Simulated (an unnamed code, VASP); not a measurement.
**MgSe: VASP beside the unnamed code**

The input POSCAR:

```
MgSe
1.0
    3.9875755699      0.0000000000      0.0000000000
   -1.9937877850      3.4533417430      0.0000000000
    0.0000000000      0.0000000000      6.6521408204
Mg Se
2 2
Direct
    0.0000000000      0.0000000000      0.0000000000
    0.0000000000      0.0000000000      0.5000000000
    0.3333333333      0.6666666667      0.2500000000
    0.6666666667      0.3333333333      0.7500000000
```

INCAR.step1

```
SYSTEM = MgSe
PREC = Accurate ; ENCUT = 520
ISMEAR = 0 ; SIGMA = 0.01
LREAL = .FALSE. ; LASPH = .TRUE.
NELM = 100 ; NBANDS = 16
GGA = PE ; ALGO = Normal
EDIFF = 1E-4 ; LWAVE = .TRUE.
LCHARG = .FALSE.
```

INCAR.step2

```
SYSTEM = MgSe
PREC = Accurate ; ENCUT = 520
EDIFF = 1E-7 ; ISMEAR = 0
SIGMA = 0.01 ; LREAL = .FALSE.
LASPH = .TRUE. ; NELM = 100
ALGO = Normal ; ISIF = 2
LWAVE = .FALSE. ; LCHARG = .FALSE.
METAGGA = R2SCAN ; LMIXTAU = .TRUE.
NBANDS = 16 ; ISTART = 1
```

KPOINTS

```
Automatic mesh
0
G
  12 12 4
  0 0 0
```

Input for the unnamed code:

```yaml
crystal:
  lattice:
    - [3.9875755699, 0.0, 0.0]
    - [-1.993787785, 3.453341743, 0.0]
    - [0.0, 0.0, 6.6521408204]
  atoms:
    - { symbol: Mg, position: [0.0, 0.0, 0.0] }
    - { symbol: Mg, position: [0.0, 0.0, 0.5] }
    - { symbol: Se, position: [0.3333333333, 0.6666666667, 0.25] }
    - { symbol: Se, position: [0.6666666667, 0.3333333333, 0.75] }
kpoints:
  mp_grid: { grid: [12, 12, 4] }
  band_path:
    path:
      - [0.0, 0.0, 0.0]
      - [0.5, 0.0, 0.0]
      - [0.3333333333, 0.3333333333, 0.0]
      - [0.0, 0.0, 0.5]
      - [0.5, 0.0, 0.5]
      - [0.3333333333, 0.3333333333, 0.5]
      - [-0.041667, 0.0, 0.0]
    npoints: 1
hamiltonian:
  xc: r2scan
scf:
  occupations: { method: fixed }
  n_extra_bands: 5
output:
  forces: true
  stress: true
  eigenvalues: true
```

Change from the starting cell: hydrostatic strain +3.7%.

Alike in both runs: task single point; functional r2SCAN; k mesh 12 × 12 × 4; no spin polarisation.

|  | VASP | unnamed code |
| --- | --- | --- |
| version | VASP 6.6.1 | unnamed code |
| potentials or method | VASP PAW PBE potentials, release 64 (Mg, Se) | plane waves, PAW |
| plane-wave cutoff (eV) | 520 | 500 |
| occupations | gaussian, width 0.01 eV | fixed |
| valence electrons in the cell | 16 | 52 |

The unnamed code gave:

| Property | Result |
| --- | --- |
| gap on the k mesh at the Fermi level (eV) | 2.53 |
| pressure (GPa) | -5.7 |
| largest component of the traceless stress (GPa) | 0.19 |

Q: What did VASP give for the same quantities?

A: gap on the k mesh at the Fermi level (eV): 2.50; pressure (GPa): -6.0; largest component of the traceless stress (GPa): 0.23.

The two sets of potentials don't hold the same shells in valence.

Caveats: the PAW data sets were made with another functional, which shifts forces and pressure a little (VASP). A k mesh can miss the band edges.

Time and hardware:

|  | VASP | unnamed code |
| --- | --- | --- |
| wall time | not given | 6.9 s |
| run on | 1 core | 4 threads |
| processor | Intel Xeon Platinum 8488C (Sapphire Rapids) | not recorded |
| launch command | `mpirun -np 1 vasp_std > vasp.out` | `dft run input.yaml --threads 4 --pin off --max-ram 3686MiB --backend cpu --events-out ev --progress --plain --runs-dir out` |

Each run was timed once on a host shared with other jobs, which can slow it. A run may also have computed things that aren't shown. The unnamed code was a development build.
